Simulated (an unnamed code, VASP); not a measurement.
## One calculation of GeSe, two programs

Contents of INCAR:

```
SYSTEM = GeSe
ALGO = Normal ; EDIFF = 1E-6
ENCUT = 520 ; GGA = CA
ISIF = 2 ; ISMEAR = 0
LASPH = .TRUE. ; LCHARG = .FALSE.
LREAL = .FALSE. ; LWAVE = .FALSE.
NBANDS = 17 ; NELM = 100
PREC = Accurate ; SIGMA = 0.01
```

KPOINTS

```
k-points
0
G
  12 12 12
  0 0 0
```

POSCAR

```
GeSe
1.0
    0.0000000000      2.7805553122      2.7805553122
    2.7805553122      0.0000000000      2.7805553122
    2.7805553122      2.7805553122      0.0000000000
Ge Se
1 1
Direct
    0.0000000000      0.0000000000      0.0000000000
    0.5000000000      0.5000000000      0.5000000000
```

Input for the unnamed code:

```yaml
crystal:
  lattice:
    - [0.0, 2.7805553122, 2.7805553122]
    - [2.7805553122, 0.0, 2.7805553122]
    - [2.7805553122, 2.7805553122, 0.0]
  atoms:
    - { symbol: Ge, position: [0.0, 0.0, 0.0] }
    - { symbol: Se, position: [0.5, 0.5, 0.5] }
basis:
  ecutwfc: 420
kpoints:
  mp_grid: { grid: [12, 12, 12] }
  band_path:
    path:
      - [0.0, 0.0, 0.0]
      - [0.5, 0.0, 0.5]
      - [0.625, 0.25, 0.625]
      - [0.375, 0.375, 0.75]
      - [0.5, 0.5, 0.5]
      - [0.5, 0.25, 0.75]
      - [-0.026042, -0.020752, 0.488851]
    npoints: 1
hamiltonian:
  xc: lda
scf:
  occupations: { method: gaussian, width: 0.01 }
  n_extra_bands: 4
output:
  forces: true
  stress: true
  eigenvalues: true
```

Alike in both runs: task single point; functional LDA; k mesh 12 × 12 × 12; occupations gaussian, width 0.01 eV; no spin polarisation.

```csv
,VASP,unnamed code
version,VASP 6.6.1,unnamed code
potentials or method,"VASP PAW LDA potentials, release 64 (Ge_d, Se)","scalar-relativistic, plane waves, PAW"
plane-wave cutoff (eV),520,420
valence electrons in the cell,20,30
```

|  | VASP | unnamed code | unnamed code less VASP |
| --- | --- | --- | --- |
| gap on the k mesh at the Fermi level (eV) | 0.27 | 0.26 | -0.010 |
| least direct gap on the mesh (eV) | 0.27 | 0.26 | -0.010 |
| pressure (GPa) | -1.4 | -1.6 | -0.23 |

The two sets of potentials don't hold the same shells in valence.

A k mesh can miss the band edges.

How long it took:

|  | unnamed code | VASP |
| --- | --- | --- |
| wall time | 2 s | not given |
| run on | 2 threads | 1 core |
| processor | Arm Neoverse V2 | Intel Xeon Platinum 8488C (Sapphire Rapids) |
| launch command | `dft run input.yaml --threads 2 --pin off --max-ram 5120MiB --backend cpu --events-out ev --progress --plain --runs-dir out` | `mpirun -np 1 vasp_std > vasp.out` |

Each run was timed once on a shared host, so it is rough. A time includes anything else that the run computed. The unnamed code was a development build. These times show the scale of the cost.
